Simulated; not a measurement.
Energy ranking of MgCd5O6 structures

These are results of DFT PBE, scalar-relativistic, plane waves, PAW, not measurements. All cells share a 420 eV cutoff and Γ-centred k meshes spaced at most about 0.3 Å⁻¹ (about 0.25 or finer for metals, 2π included). No spin polarisation.

The zero of energy is the elements' standard structures at the same level (O₂ as a molecule); no fitted shifts are applied.

Temperature and zero-point effects are left out. The comparison covers the computed candidates alone. The k mesh leaves some 4 meV/atom of noise in the energy of each metallic cell. The zero gap of P-3m1, Pmmm, P4/mmm may come from the functional, which often closes small gaps.

Invented guesses were relaxed alike, and ends that match in structure were merged. ΔE counts from the first row. Coordination counts O atoms around Cd and Mg (those within 1.25 times the shortest such distance or 1.15 times the sum of covalent radii; a plus sign parts nearer from farther groups). The ends were matched against large subsets of the Crystallography Open Database and the Materials Project, so a missing match doesn't prove that a structure is unreported.

```
#                          reached from  type and space group  atoms  Å³/atom  coordination  ΔE (meV/atom)  gap on mesh (eV)  in databases
1  Mg and Cd ordered on rock salt sites       P-3m1 (No. 164)     12     12.9    Mg 6, Cd 6              0              0.00      no match
2  Mg and Cd ordered on rock salt sites         Pmmm (No. 47)     12     13.0    Mg 6, Cd 6             10              0.00      no match
3  Mg and Cd ordered on rock salt sites      P4/mmm (No. 123)     12     13.0  Mg 2+4, Cd 6             16              0.00      no match
```

The lowest: Space group P-3m1 (No. 164), trigonal, a = 3.303 Å, c = 16.389 Å. Around Mg lie 6 O at 2.22 Å; Cd on a site of symmetry 3m is surrounded by 6 O at 2.37–2.39 Å; Cd on a second site of symmetry 3m is surrounded by 6 O at 2.37 Å; Cd on a site of symmetry -3m has 6 O at 2.37 Å; around O on its first site lie 3 Mg at 2.22 Å and 3 Cd at 2.39 Å; 2 more sites not described. Its energy over the elements is −1.26 eV/atom. A negative formation energy is needed for stability but isn't enough: competing phases decide. An observed structure of this formula, if there is one, may be missing.

```xyz
12
Lattice="3.3030 0.0000 0.0000 -1.6515 2.8605 0.0000 0.0000 0.0000 16.3892" Properties=species:S:1:pos:R:3 pbc="T T T"
Mg    0.0000    0.0000    8.1946
Cd    1.6515    0.9535   10.7750
Cd    0.0000    1.9070    5.6142
Cd    1.6515    0.9535    2.8069
Cd    0.0000    0.0000    0.0000
Cd    0.0000    1.9070   13.5824
O     0.0000    1.9070    9.3286
O     1.6515    0.9535    7.0607
O     0.0000    0.0000    4.2133
O     0.0000    1.9070    1.4042
O     1.6515    0.9535   14.9851
O     0.0000    0.0000   12.1759
```

The second: Space group Pmmm (No. 47), orthorhombic, a = 3.300 Å, b = 4.705 Å, c = 10.026 Å. Mg is surrounded by 4 O at 2.21 Å and 2 O at 2.35 Å; around Cd on a site of symmetry mmm lie 6 O at 2.35–2.36 Å; Cd on a site of symmetry mm2 is surrounded by 6 O at 2.35–2.45 Å; around O on a site of symmetry mmm lie 6 Cd at 2.35–2.40 Å; 4 more sites not described. Counting O atoms around Cd and Mg, the first and the second both have Mg 6, Cd 6. Cells relaxed within their symmetry can be saddle points. Some candidate types were left out of the draw beforehand, so a known form may be missing.

The three cells are the same rock salt framework with different cation orderings, and their small energy spread probably reflects how well each accommodates the smaller Mg ion in a lattice sized by Cd. In P-3m1, Mg fills whole (111) layers, so the neighbouring oxygen planes can move inward and shorten all six Mg–O contacts to 2.22 Å, at little cost to the Cd–O bonds. Pmmm allows only four short contacts and P4/mmm two, which matches the energy order, though the upper two lie too close together for their order to be firm. In P-3m1 and Pmmm, even the shortest Mg–O bonds remain stretched relative to MgO, which suggests residual strain.

The absence of a gap is at odds with the semiconducting character of CdO and its Mg alloys. PBE probably places the Cd 5s conduction states too low and the Cd 4d states too high, the latter pushing up the O 2p valence band away from Γ. The closeness of the orderings also suggests that a mixed phase, if it forms, would readily be cation-disordered at synthesis temperatures.
